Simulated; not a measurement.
Relaxed sheet of PbSO (a trial structure of the 1T type):

```
Pb O S
1.0
     3.61230    0.00000    0.00000
    -1.80615    3.12834    0.00000
     0.00000    0.00000   32.00000
Pb O S
1 1 1
Direct
  0.00000 0.00000 0.50647
  0.33333 0.66667 0.53721
  0.66667 0.33333 0.45632
```

The calculation used an electronic-structure code, DFT PBE+D3(BJ), scalar-relativistic, plane waves, PAW. Plane waves to 420 eV, a k mesh through Γ of 12×12×1 on the computed 3-atom cell and Gaussian smearing (0.01 eV); no spin polarisation. The sheet is isolated along c (Coulomb cut-off).

Atoms relax at each strain; stress is positive in compression. Unstrained: gap 0.20 eV, thickness 2.589 Å.

Problem. Which strain in the plane gives ΔE (meV/cell) = 83.2, σxx (N/m) = -2.66, σyy (N/m) = -2.66?

Solution. Biaxial strain of +4 %. Stress that grows in proportion gives ΔE = ½σεA, with A = 11.30 Å² unstrained and both stresses added, so ε is about +4.4 %; negative stress means stretching. The gap is then 0.38 eV.

Spin-orbit coupling is left out, which matters for the bands of heavy elements. The smearing is narrow for a metal on this mesh. Gaps are read on the k points sampled, so a band crossing between them can be missed.

Wall-clock times with 3 atoms in the input, where recorded: PBE+D3(BJ) cell relaxation, 64 s; PBE+D3(BJ) relaxation (5 runs), 66 to 84 s each. They ran on one thread (processor not recorded). This isn't a like-for-like benchmark. The program was a development build.
